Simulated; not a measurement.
The cell is SnGe3O4 on the sites of the litharge structure (relaxed group Pmm2); cell and atoms were relaxed with r2SCAN+rVV10. Space group Pmm2 (No. 25), orthorhombic; conventional cell a = 3.962 Å, b = 6.526 Å, c = 4.584 Å, 14.82 Å³ an atom. Ge has 4 O at 1.99–2.15 Å; Ge has 4 O at 1.94–2.15 Å; O has 4 Ge at 1.99–2.15 Å; O has 3 Ge at 1.94–2.15 Å and 1 Sn at 2.19 Å; Sn has 4 O at 2.19–2.26 Å; O has 2 Ge at 2.00 Å and 2 Sn at 2.26 Å.

```
Ge O Sn
1.0
     3.96175    0.00000    0.00000
     0.00000    6.52645    0.00000
     0.00000    0.00000    4.58399
Ge O Sn
3 4 1
Direct
  0.50000 0.75414 0.77599
  0.00000 0.00000 0.21443
  0.50000 0.24586 0.77599
  0.50000 0.00000 0.03265
  0.00000 0.76196 0.96075
  0.50000 0.50000 0.01994
  0.00000 0.23804 0.96075
  0.00000 0.50000 0.25951
```

The questions ask for values computed with a plane-wave code on this geometry. All values are calculated for a non-magnetic cell, which may be hypothetical.

Given (6×4×6 mesh): PBE gives an indirect gap of 0.47 eV, from Y–Γ (0.10 of the way from Y) to X; the least direct gap is 2.01 eV at X.

Task: Estimate the gap with PBE+SOC on 6×4×6.

Result: PBE+SOC gives an indirect gap of 0.46 eV, from Y–Γ (0.13 of the way from Y) to X; the least direct gap is 2.00 eV at X. The gap differs by -0.01 eV from PBE's.

Task: What does r2SCAN give for the gap (6×4×6 mesh)?

Result: The r2SCAN gap is indirect, 0.70 eV (Y–Γ (0.13 of the way from Y) to X), below the direct gap of 2.34 eV at X. The gap differs by +0.23 eV from PBE's.

Task: What does HSE06 give for the gap (4×2×4 mesh)?

Result: With HSE06 the valence top lies at Y–Γ (0.13 of the way from Y) and the conduction bottom at X, 1.04 eV higher; the smallest vertical gap, at X, is 2.77 eV. The gap differs by +0.57 eV from PBE's.

Task: Estimate the gap with PBE0 on 4×2×4.

Result: PBE0 gives an indirect gap of 1.71 eV, from Y to X; the least direct gap is 3.45 eV at X. The gap differs by +1.24 eV from PBE's.

Task: How strongly does the crystal screen a field with clamped ions (r2SCAN)?

Result: ε∞: 7.19, 6.92 and 5.94 along x, y and z. Born charges, averaged over directions: Ge +2.77 to +2.98, O -3.00 to -2.95, Sn +3.20 e. The program notes that the ground state's band table doesn't vouch for all the bands that the response reads.

Only the levels marked +SOC include spin-orbit coupling.

Where an edge lies off the special points, it is a point of the mesh or the k point where a search put PBE's edge or least direct gap, reused for the other functionals, whose own edges may lie a little apart; PBE's own value is read along its path and can be a few hundredths of an eV high.

The meshes of the hybrids are coarse, so their gaps aren't converged to the digits shown.

Timing: 8 timed runs behind this (inputs of 8 atoms) needed 15 s to 3.6 min of wall time each (median 47 s), on 2 threads of AMD EPYC 7R13 (Zen 3), plus one NVIDIA H100 GPU for 4 of the runs. For example: PBE band structure, 22 s on 2 threads; r2SCAN single point, 26 s on 2 threads; HSE06 single point, 44 s on one NVIDIA H100 GPU, with 2 threads; PBE0 single point, 50 s on one NVIDIA H100 GPU, with 2 threads; r2SCAN+rVV10 relaxation, 3.6 min on 2 threads. Launch command of the longest: `dft run input.yaml --threads 2 --pin off --max-ram 29491MiB --backend cpu --events-out ev --progress --plain --runs-dir out`. This isn't a like-for-like benchmark. The hosts were shared, so the times are rough. The program was a development build.
